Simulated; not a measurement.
# GaSb (rocksalt type): a single-point run

The task is a single-point run on GaSb (rocksalt type). The structure is shown as the input types it.

Computed with an electronic-structure code (DFT, r2SCAN, all-electron LAPW, scalar-relativistic, unless a step's input says otherwise).

## 1. The structure to begin with

It takes space group Fm-3m (No. 225, cubic). Conventional cell: a = 4.945 Å, b = 4.945 Å, c = 4.945 Å, α = 90.00°, β = 90.00°, γ = 90.00°. Ga (site symmetry m-3m) is surrounded by 6 Sb at 2.47 Å. Sb (site symmetry m-3m) is surrounded by 6 Ga at 2.47 Å.

As a file:

```
Ga Sb
1.0
     0.00000    2.47255    2.47255
     2.47255    0.00000    2.47255
     2.47255    2.47255    0.00000
Ga Sb
1 1
Direct
  0.00000 0.00000 0.00000
  0.50000 0.50000 0.50000
```

## 2. The run

Contents of input.yaml:

```yaml
crystal:
  lattice:
    - [0.0, 2.4725502988, 2.4725502988]
    - [2.4725502988, 0.0, 2.4725502988]
    - [2.4725502988, 2.4725502988, 0.0]
  atoms:
    - { symbol: Ga, position: [0.0, 0.0, 0.0] }
    - { symbol: Sb, position: [0.5, 0.5, 0.5] }
kpoints:
  mp_grid: { grid: [12, 12, 12] }
  band_path:
    path:
      - [0.0, 0.0, 0.0]
      - [0.5, 0.0, 0.5]
      - [0.625, 0.25, 0.625]
      - [0.375, 0.375, 0.75]
      - [0.0, 0.0, 0.0]
      - [0.5, 0.5, 0.5]
      - [0.5, 0.25, 0.75]
      - [0.5, 0.0, 0.5]
    npoints: 8
scf:
  occupations: { method: fermi_dirac, width: 1.0 }
  max_iter: 80
hamiltonian:
  xc: r2scan
  pseudopotentials: { kind: all_electron, lapw: { basis_error: 0.001 } }
output:
  forces: true
  stress: true
  eigenvalues: true
  populations: true
```

Command:

```sh
> dft run input.yaml --threads 1 --pin off --max-ram 2048MiB --backend cpu --events-out ev --progress --plain --runs-dir out
```

Q: Will this input give a usable result? If not, why, and what should change?

The program finished normally. It gives a pressure of 84 GPa, which is large; a structure far from rest gives such values too, whatever the setting.

Look at the input: scf.occupations.width is 1.0. A smearing of this width stands for electrons at many thousands of kelvin; it empties bonding states and fills antibonding ones. A Fermi-Dirac width of 1 eV is an electron temperature of 11600 K.

Run again and compare: set scf.occupations.width to 0.05.

Time and hardware: of two timed runs behind this (inputs of 2 atoms), the shorter needed 12 s of wall time and the longer 20 s, on one thread of Intel Xeon 6975P-C (Granite Rapids). The hosts were shared, and the program was a development build.
